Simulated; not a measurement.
Computed with DFT PBE, scalar-relativistic, plane waves, PAW. Settings: cutoff 420 eV, Γ-centred meshes spaced at most about 0.3 Å⁻¹, and about 0.25 Å⁻¹ or finer for metals (2π included), Gaussian smearing. No spin polarisation in the final relaxations.

These are static total energies at zero pressure. All come from trial cells, and lower structures may exist.

Task: Order these relaxed structures of Ca2AgF by energy, lowest first, with the energy over the lowest of them.
1.

Space group R-3m:H (No. 166). a = 3.891 Å, b = 3.891 Å, c = 21.321 Å, α = 90.00°, β = 90.00°, γ = 120.00°
```csv
atom,site,symmetry,x,y,z
Ca,6c,3m,0.3333,0.6667,0.9274
Ag,3b,-3m,0.6667,0.3333,0.8333
F,3a,-3m,0.0000,0.0000,0.0000
```

2.

Space group P6_3/mmc (No. 194). a = 3.504 Å, b = 3.504 Å, c = 18.625 Å, α = 90.00°, β = 90.00°, γ = 120.00°
| atom | site | symmetry | x | y | z |
| --- | --- | --- | --- | --- | --- |
| Ca | 4f | 3m. | 0.3333 | 0.6667 | 0.0921 |
| Ag | 2c | -6m2 | 0.3333 | 0.6667 | 0.2500 |
| F | 2a | -3m. | 0.0000 | 0.0000 | 0.0000 |

3.

Space group P4/mmm (No. 123). a = 3.479 Å, b = 3.479 Å, c = 7.493 Å, α = 90.00°, β = 90.00°, γ = 90.00°
```json
{"atom": "Ca", "site": "2h", "symmetry": "4mm", "x": "0.5000", "y": "0.5000", "z": "0.2534"}
{"atom": "Ag", "site": "1a", "symmetry": "4/mmm", "x": "0.0000", "y": "0.0000", "z": "0.0000"}
{"atom": "F", "site": "1b", "symmetry": "4/mmm", "x": "0.0000", "y": "0.0000", "z": "0.5000"}
```

4.

Space group P-3m1 (No. 164). a = 3.877 Å, b = 3.877 Å, c = 7.340 Å, α = 90.00°, β = 90.00°, γ = 120.00°
| atom | site | symmetry | x | y | z |
| --- | --- | --- | --- | --- | --- |
| Ca | 2d | 3m. | 0.3333 | 0.6667 | 0.2741 |
| Ag | 1a | -3m. | 0.0000 | 0.0000 | 0.0000 |
| F | 1b | -3m. | 0.0000 | 0.0000 | 0.5000 |

Result: 1 (0 meV/atom), 4 (67 meV/atom), 3 (161 meV/atom), 2 (379 meV/atom). Forms: 1 R-3m; 4 P-3m1; 3 P4/mmm; 2 P6_3/mmc. Counting Ag or Ca atoms around F (for each partner element, those within 1.25 times its shortest distance or 1.15 times the sum of covalent radii, where it is the nearest in units of that sum or under 1.3; the shortest distance is added where it exceeds 1.18 times the sum of covalent radii): cell 1 has F 6; cell 4 has F 6 from 2.8 Å; cell 3 has F 8 from 3.1 Å; cell 2 has F 6.

Cells relaxed within their symmetry can be saddle points. Some structure types and database cells were kept out of the candidates from the start, so a known form may be missing.

Run times: 4 of the runs behind this (PBE cell relaxation; inputs of 4 to 8 atoms) took 29 to 72 s of wall time each, on one thread of Intel Xeon 6975P-C (Granite Rapids). Launch command: `dft run input.yaml --threads 1 --pin off --max-ram 2560MiB --backend cpu --events-out ev --progress --plain --runs-dir out`. The hosts were shared, so the times are rough. The program was a development build.
